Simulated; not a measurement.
Input and command of a plane-wave DFT calculation:

```yaml
crystal:
  lattice:
    - [4.0125040608, 0.0, 0.0]
    - [-2.0062520304, 3.4749304495, 0.0]
    - [0.0, 0.0, 4.8031966722]
  atoms:
    - { symbol: Te, position: [0.6666666667, 0.3333333333, 0.0] }
    - { symbol: I, position: [0.0, 0.0, 0.5] }
basis:
  ecutwfc: 420
kpoints:
  mp_grid: { grid: [18, 18, 12] }
hamiltonian:
  xc: pbe
scf:
  occupations: { method: gaussian, width: 0.1 }
output:
  forces: true
  stress: true
  eigenvalues: true
  write_density: true
  write_potential: true
  elf: true
  volumetric_format: npy
relax:
  adjacent_minimum: "off"
  f_tol: 0.01
  max_steps: 80
  cell: { stress_tol: 0.05 }
```

```bash
dft run input.yaml --threads 1 --pin off --max-ram 2560MiB --backend cpu --events-out ev --progress --plain --runs-dir out
```

Processor: Intel(R) Xeon(R) Platinum 8488C (Sapphire Rapids), 1 thread, on a host shared with other jobs.

**Question.** How long does it run, and how much memory does it take?

**Answer.** About 2.6 min on 1 thread of Intel(R) Xeon(R) Platinum 8488C (Sapphire Rapids), with other jobs on the host, peak memory 0.68 GiB. It solves 21 bands at 259 k points (the mesh reduced by the symmetry that the task leaves, which can be less than the crystal's) with about 1289 plane waves (on the last cell), in 28 SCF iterations over 5 ionic steps.
